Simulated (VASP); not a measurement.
# TaN (F-43m) in VASP: a series of runs, part 2 of 2

VASP 6.6.1. Earlier steps stand in the parts before.

## Step 3: Single point, PBEsol

INCAR

```
SYSTEM = TaN
PREC = Accurate ; ENCUT = 520
EDIFF = 1E-7 ; ISMEAR = 0
SIGMA = 0.05 ; LREAL = .False.
LASPH = .True. ; NELM = 100
ALGO = Normal ; ISIF = 2
LWAVE = .False. ; LCHARG = .False.
GGA = PS
```

KPOINTS

```
Automatic mesh
0
Gamma
  7 7 7
  0 0 0
```

POSCAR

```
TaN
1.0
    0.0000000000      2.4911437700      2.4911437700
    2.4911437700      0.0000000000      2.4911437700
    2.4911437700      2.4911437700      0.0000000000
Ta N
1 1
Direct
    0.0000000000      0.0000000000      0.0000000000
    0.2500000000      0.2500000000      0.2500000000
```

Potentials or basis: VASP PAW PBE potentials, release 64 (Ta_pv, N).

Launch:

```bash
$ cat potpaw_PBE.64/Ta_pv/POTCAR potpaw_PBE.64/N/POTCAR > POTCAR
$ mpirun -np 1 vasp_std > vasp.out
```

OUTCAR:

```text
SYSTEM = TaN
   PREC = Accurate
   ENCUT = 520
   EDIFF = 1E-7
   ISMEAR = 0
   LREAL = .False.
   LASPH = .True.
   NELM = 100
   ISIF = 2
   GGA = PS

 ion  position               nearest neighbor table
   1  0.000  0.000  0.000-   2 2.16   2 2.16   2 2.16   2 2.16
   2  0.250  0.250  0.250-   1 2.16   1 2.16   1 2.16   1 2.16

  LATTYP: Found a face centered cubic cell.
 ALAT       =     4.9822875400

  Lattice vectors:

 A1 = (   0.0000000000,   2.4911437700,   2.4911437700)
 A2 = (   2.4911437700,   0.0000000000,   2.4911437700)
 A3 = (   2.4911437700,   2.4911437700,   0.0000000000)

Analysis of symmetry for initial positions (statically):
=====================================================================
 Subroutine PRICEL returns:
 Original cell was already a primitive cell.

 Routine SETGRP: Setting up the symmetry group for a
 face centered cubic supercell.

 Subroutine GETGRP returns: Found 24 space group operations
 (whereof 24 operations were pure point group operations)
 out of a pool of 48 trial point group operations.

The static configuration has the point symmetry T_d .

[... 169 lines left out ...]
      4     -11.1488      2.00000
      5      -0.7018      2.00000
      6      -0.7018      2.00000
      7      -0.7018      2.00000
      8       4.0684      2.00000
      9       5.7190      0.00000
     10       5.7190      0.00000
     11      10.2696      0.00000
     12      10.2696      0.00000
[... 271 lines left out ...]
 k-point    20 :      -0.2857    0.4286    0.1429
  band No.  band energies     occupation
      1     -30.6851      2.00000
      2     -30.6317      2.00000
      3     -30.5716      2.00000
      4      -9.9378      2.00000
      5      -0.9813      2.00000
      6      -0.2625      2.00000
      7       0.8856      2.00000
      8       3.2852      2.00000
      9       5.4190      0.21723
     10       6.6992      0.00000
     11       8.4414      0.00000
     12       9.3800      0.00000

------------------------ aborting loop because EDIFF is reached ----------------------------------------

  FORCE on cell =-STRESS in cart. coord.  units (eV):
  Direction    XX          YY          ZZ          XY          YZ          ZX
  --------------------------------------------------------------------------------------
  -------------------------------------------------------------------------------------
  Total       -5.8939264     -5.8939264     -5.8939264      0.0000000      0.0000000      0.0000000
  in kB     -305.4139820   -305.4139820   -305.4139820      0.0000000      0.0000000      0.0000000
  external PRESSURE =    -305.4139820 kB  Pullay stress =       0.0000000 kB

 VOLUME and BASIS-vectors are now :
 -----------------------------------------------------------------------------
  energy-cutoff  :      520.00
  volume of cell :       30.92
      direct lattice vectors                 reciprocal lattice vectors
     0.000000000  2.491143770  2.491143770    -0.200711017  0.200711017  0.200711017
     2.491143770  0.000000000  2.491143770     0.200711017 -0.200711017  0.200711017
     2.491143770  2.491143770  0.000000000     0.200711017  0.200711017 -0.200711017

 POSITION                                       TOTAL-FORCE (eV/Angst)
 -----------------------------------------------------------------------------------
      0.00000      0.00000      0.00000        -0.000000      0.000000      0.000000
      1.24557      1.24557      1.24557         0.000000     -0.000000     -0.000000
 -----------------------------------------------------------------------------------
    total drift:                               -0.000000     -0.000000     -0.000000

  FREE ENERGIE OF THE ION-ELECTRON SYSTEM (eV)
  ---------------------------------------------------
  free  energy   TOTEN  =       -22.2154346924 eV

  energy  without entropy=      -22.2136593143  energy(sigma->0) =      -22.21454700
```

OSZICAR:

```text
N       E                     dE             d eps       ncg     rms          rms(c)
DAV:   1     0.966406492533E+02    0.96641E+02   -0.88178E+03   480   0.129E+03
DAV:   2    -0.205560130030E+02   -0.11720E+03   -0.11246E+03   572   0.326E+02
DAV:   3    -0.255460806116E+02   -0.49901E+01   -0.48715E+01   608   0.634E+01
DAV:   4    -0.256153115956E+02   -0.69231E-01   -0.69107E-01   560   0.761E+00
DAV:   5    -0.256164749064E+02   -0.11633E-02   -0.11629E-02   644   0.816E-01    0.184E+01
DAV:   6    -0.225904313623E+02    0.30260E+01   -0.18887E+01   552   0.354E+01    0.733E+00
DAV:   7    -0.222548608566E+02    0.33557E+00   -0.13259E+00   544   0.912E+00    0.507E+00
DAV:   8    -0.222216069776E+02    0.33254E-01   -0.21518E-01   536   0.433E+00    0.773E-01
DAV:   9    -0.222156483481E+02    0.59586E-02   -0.30899E-02   552   0.136E+00    0.376E-01
DAV:  10    -0.222154543961E+02    0.19395E-03   -0.16528E-03   588   0.392E-01    0.931E-02
DAV:  11    -0.222154387151E+02    0.15681E-04   -0.52317E-05   560   0.699E-02    0.332E-02
DAV:  12    -0.222154354737E+02    0.32414E-05   -0.34474E-05   588   0.434E-02    0.844E-03
DAV:  13    -0.222154347578E+02    0.71583E-06   -0.24084E-06   580   0.132E-02    0.312E-03
DAV:  14    -0.222154346924E+02    0.65454E-07   -0.13099E-07   428   0.324E-03
   1 F= -.22215435E+02 E0= -.22214547E+02  d E =-.177538E-02
```

stdout:

```text
POSCAR found type information on POSCAR TaN
 POSCAR found :  2 types and       2 ions
 scaLAPACK will be used
 -----------------------------------------------------------------------------
|                                                                             |
|                                                                             |
|     You enforced a specific xc type in the INCAR file but a different       |
|     I HOPE YOU KNOW WHAT YOU ARE DOING!                                     |
|                                                                             |
 -----------------------------------------------------------------------------

 LDA part: xc-table for (Slater+PW92), standard interpolation
 POSCAR, INCAR and KPOINTS ok, starting setup
 FFT: planning ... GRIDC
 FFT: planning ... GRID_SOFT
 FFT: planning ... GRID
 WAVECAR not read
 entering main loop
```

Wall time 5.4 s (1 thread of Intel Xeon 6975P-C (Granite Rapids), shared host); peak memory 0.15 GiB.

Results:

```
Free energy            : -22.2154 eV
Pressure               : -30.5 GPa
Band gap on the k mesh : none (metal or under the smearing width)
```

Caveat: the pressure on the cell as given is tens of GPa; the PAW data sets were made with another functional, which shifts forces and pressure a little. Spin-orbit coupling is left out, which matters for the levels of Ta.

## Step 4: Single point, PBEsol+U

INCAR

```
PREC = Accurate
ENCUT = 520
EDIFF = 1E-7
ISMEAR = 0
SIGMA = 0.05
LREAL = False
LASPH = True
NELM = 100
ALGO = Fast
ISIF = 2
LWAVE = False
LCHARG = False
LMAXMIX = 4
LDAU = True
LDAUTYPE = 2
LDAUL = 2 -1
LDAUU = 4 0
LDAUJ = 0 0
LDAUPRINT = 1
GGA = PS
NBANDS = 15
```

KPOINTS

```
Automatic mesh
0
Gamma
  7 7 7
```

POSCAR is that of step 3.

Launch:

```bash
$ cat potpaw_PBE.64/Ta_pv/POTCAR potpaw_PBE.64/N/POTCAR > POTCAR
$ mpirun -np 1 vasp_std > vasp.out
```

Run time: 14 s. Hardware: 1 thread of Intel Xeon Platinum 8259CL at 2.50GHz (Skylake/Cascade Lake), shared host; peak memory 0.15 GiB.

It converged, with:

| Property | Result |
| --- | --- |
| Free energy | -18.8592 eV |
| Pressure | -24.5 GPa |
| Band gap on the k mesh | none (metal or under the smearing width) |

Levels at points of the mesh, in eV from the Fermi level:
```tsv
k point	band 4	band 5	band 6	band 7	band 8	band 9	band 10	band 11	band 12	band 13
(0.00, 0.00, 0.00)	-16.93	-6.29	-6.29	-6.29	-1.83	0.57	0.57	4.69	4.69	4.69
```

Eigenvalues of the final occupation matrices:
```csv
site,spin,trace,eigenvalues
site 1 d,1,1.04,0.15 0.15 0.25 0.25 0.25
site 1 d,2,1.04,0.15 0.15 0.25 0.25 0.25
```

Caveat: the PAW data sets were made with another functional, which shifts forces and pressure a little; U without spin polarisation on a metal has little footing. The run has no spin-orbit coupling, so splittings on Ta are missing.

## Step 5: Summary

```csv
level,spin,U,fixed moment (μB),further INCAR settings,gap on the mesh (eV),pressure (GPa)
PBEsol,"collinear, ferromagnetic start",-,1,ALGO = Fast; EDIFF = 1e-06,-,-27.4
PBEsol,off,-,-,ALGO = Normal; EDIFF = 1e-07,none,-30.5
PBEsol+U,off,Ta d U = 4 eV,-,ALGO = Fast; EDIFF = 1e-07; NBANDS = 15,none,-24.5
```

Alike in all rows: task single point; potentials or basis VASP PAW PBE potentials, release 64 (Ta_pv, N); cell as given; k mesh 7 × 7 × 7; cutoff (eV) 520; smearing gaussian 0.05 eV.

The pressure there spans -30.5 GPa (PBEsol) to -24.5 GPa (PBEsol+U); a positive pressure means that this level wants a larger cell, a negative one a smaller.

Caveats: the PAW data sets were made with another functional, which shifts forces and pressure a little; the total moment is fixed, so each spin has its own Fermi level (some runs); the pressure on the cell as given is tens of GPa (some runs); U without spin polarisation on a metal has little footing (some runs).

Absolute energies hang on the potentials; compare differences alone.
